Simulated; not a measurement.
System: H5PbCI3N2 (parent space group No. 25, strained and rattled), 12 atoms in the cell.

These are results of PBE, all-electron LAPW, scalar-relativistic with a first-order correction to Dirac's equation for the inner shells, point nucleus (development build), not measurements.

k-mesh 2×2×2 Γ-centred; Fermi–Dirac smearing of 0.15 eV; no spin polarisation; no spin–orbit coupling.

```yaml
crystal:
  lattice:
    - [-0.09033, 0.00355, 6.05268]
    - [6.25845, -0.03885, -0.09227]
    - [-0.03893, 6.49837, 0.00364]
  atoms:
    - { symbol: H, position: [0.63064, 0.31233, 0.43034] }
    - { symbol: H, position: [0.63530, 0.30647, 0.02245] }
    - { symbol: H, position: [0.06247, 0.30150, 0.21555] }
    - { symbol: H, position: [0.88882, 0.31122, 0.90672] }
    - { symbol: H, position: [0.88402, 0.29730, 0.53647] }
    - { symbol: Pb, position: [0.33595, 0.80368, 0.72257] }
    - { symbol: C, position: [0.89845, 0.31021, 0.22892] }
    - { symbol: I, position: [0.34973, 0.80868, 0.22069] }
    - { symbol: I, position: [0.82840, 0.80197, 0.71340] }
    - { symbol: I, position: [0.28809, 0.29992, 0.71715] }
    - { symbol: N, position: [0.79126, 0.30634, 0.04618] }
    - { symbol: N, position: [0.80053, 0.30858, 0.40015] }
```
Lattice in Å, positions in fractions of it.

(1) What pressure does the calculation give?

(2) Which atom feels the largest force? Give all forces.

Answers

(1) The pressure is 4.38 GPa, so at these settings the cell is compressed and would expand.

(2) C7, 5.761 eV/Å.

```csv
atom,Fx (eV/Å),Fy (eV/Å),Fz (eV/Å)
H1,-0.014,-0.771,0.747
H2,0.095,-0.002,-3.173
H3,-0.118,0.078,3.981
H4,-0.061,2.023,-0.882
H5,0.065,-0.435,0.455
Pb6,-0.046,0.153,0.080
C7,-0.179,-4.114,-4.028
I8,0.014,0.011,0.040
I9,-0.005,-0.113,0.031
I10,0.074,-0.034,-0.141
N11,0.162,-0.466,5.027
N12,0.013,3.671,-2.136
```

The k-mesh is modest, so these values aren't fully converged in k. Spin–orbit coupling is left out, which matters for 6p elements such as Tl, Pb and Bi.
